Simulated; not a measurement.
# A series in volume per atom on LaPb₃

Plane-wave density functional theory, PAW datasets, Gaussian smearing 0.05 eV: one cell in which all forces lie under 0.002 eV/angstrom; stress (xx yy zz yz xz xy) and pressure positive in compression; site moments are of spin alone; formation energy from the elements run alike, uncorrected. The results are calculated, by an electronic-structure code.

Cell of the first row (space group Pm-3m, No. 221):
```
LaPb3
1.0
      4.9095     0.0000     0.0000
      0.0000     4.9095     0.0000
      0.0000     0.0000     4.9095
La Pb
1 3
Direct
  0.00000 0.00000 0.00000
  0.00000 0.50000 0.50000
  0.50000 0.50000 0.00000
  0.50000 0.00000 0.50000
```

Settings of every row: paw set soft_2; functional PBE; spin treatment spin-orbit; moment partition gaussian weights; spin axis none; wave cutoff 420 eV; k mesh 8x8x8; SCF start atoms; lower state search light; symmetry use detected.

Atom first moment, atom hubbard u: 0 on all atoms.

Limits: only this magnetic order was tried.

```csv
row,volume per atom (Å³),pressure (GPa),formation energy (eV per atom)
1,29.584,2.052,-0.4693
2,30.2,?,?
3,30.817,0.000,-0.4769
4,30.848,-0.046,-0.4769
5,31.043,-0.328,-0.4767
6,31.167,-0.504,-0.4763
7,31.433,-0.866,-0.4752
8,32.049,-1.641,-0.4704
9,32.974,-2.654,-0.4579
```

Question: what pressure and formation energy should row 2 give?

Worked fit of pressure. Take u = (V_r/V)^(2/3) − 1 with V_r = 31.105 Å³ an atom, which is twice the finite (Eulerian) strain; such expansions in the strain, on which the Birch-Murnaghan equation of state is built, carry the rest volume and the bulk modulus. The shown rows have u = 0.03399, 0.00622, 0.00555, 0.00133, -0.00133, -0.00697, -0.01973, -0.03815. Least squares give pressure = −0.4167 + 65.811 × u + 194.6 × u² + 177 × u³ GPa; a parabola predicts inner rows, each left out in turn, worse (root mean square 0.0019 against 0.00062 GPa). The rows lie off it by 0.000, 0.000, -0.001, 0.001, 0.000, 0.000, 0.000, 0.000. The pressure vanishes at u = 0.0062, or V = 30.82 Å³ an atom, and there the bulk modulus at fixed shape and fractions is B = −V dP/dV = (2/3)(1 + u) dP/du = 45.8 GPa. The withheld row has u = 0.01988, so the fit gives −0.4167 + 65.811 × (0.01988) + 194.6 × (0.01988)² + 177 × (0.01988)³ = 0.970 GPa.

The calculation gave 0.968 GPa. The fit lies 0.002 GPa (0.042 % of the column's range) above it; its largest miss of a shown row is 0.001 GPa.

Worked fit of formation energy. Take u = (V_r/V)^(2/3) − 1 with V_r = 31.105 Å³ an atom, which is twice the finite (Eulerian) strain; such expansions in the strain, on which the Birch-Murnaghan equation of state is built, carry the rest volume and the bulk modulus. The shown rows have u = 0.03399, 0.00622, 0.00555, 0.00133, -0.00133, -0.00697, -0.01973, -0.03815. Least squares give formation energy = −0.47652 − 0.1179 × u + 9.71 × u² eV per atom; a straight line predicts inner rows, each left out in turn, worse (root mean square 0.0036 against 3.8e-05 eV per atom). All shown rows lie on it to the printed digit. The withheld row has u = 0.01988, so the fit gives −0.47652 − 0.1179 × (0.01988) + 9.71 × (0.01988)² = -0.4750 eV per atom.

The calculation gave -0.475 eV per atom. The fit meets it to the printed digit.

Cost: 9 timed runs behind this (PBE single point with spin-orbit coupling; inputs of 4 atoms) took 23 to 29 s of wall time each (median 26 s), on 4 threads of Arm Neoverse V2 or Intel Xeon Platinum 8488C (Sapphire Rapids). Launch command: `dft run input.yaml --threads 4 --pin off --max-ram 7168MiB --backend cpu --events-out ev --progress --plain --runs-dir out`. The hosts were shared with other jobs. The program was a development build.
